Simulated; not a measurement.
## Two states of EuP

```
Eu P
1.0
     5.74178    2.87089    2.87089
     2.87089    5.74178    2.87089
     2.87089    2.87089    5.74178
Eu P
2 2
Direct
  0.00000 0.00000 0.00000
  0.50000 0.50000 0.50000
  0.25000 0.25000 0.25000
  0.75000 0.75000 0.75000
```

Single point with PBE, with U_eff = 5.49 eV on Eu f (all-electron-ortho-atomic projectors). Cutoff 420 eV, PAW datasets, 6×6×6 Γ-centred k mesh, fermi-dirac filling (width 0.1 eV).

State A: Eu1 up, Eu2 up (collinear spin). State B: Eu1 up, Eu2 down (collinear spin).

Problem. Compare the two self-consistent states.

Solution. State B is lower by 11.5 meV an atom at zero smearing.

```json
{"state": "A", "free energy (meV/atom)": "11.2", "largest moment in a small sphere (μB)": "6.63", "net moment (μB/cell)": "13.26", "gap on mesh (eV)": "metal", "pressure (GPa)": "7.9", "largest force (eV/Å)": "0.00"}
{"state": "B", "free energy (meV/atom)": "0.0", "largest moment in a small sphere (μB)": "6.67", "net moment (μB/cell)": "0.00", "gap on mesh (eV)": "metal", "pressure (GPa)": "7.7", "largest force (eV/Å)": "0.00"}
```

Origin: a known structure type with other elements, at an estimated volume, so it need not be a known compound. Caveats: the k mesh is coarse if the cell is a metal.

Of two timed runs behind this (inputs of 4 atoms), the shorter took 55 s of wall time and the longer 3.9 min, on one thread (processor not recorded). The program was a development build.
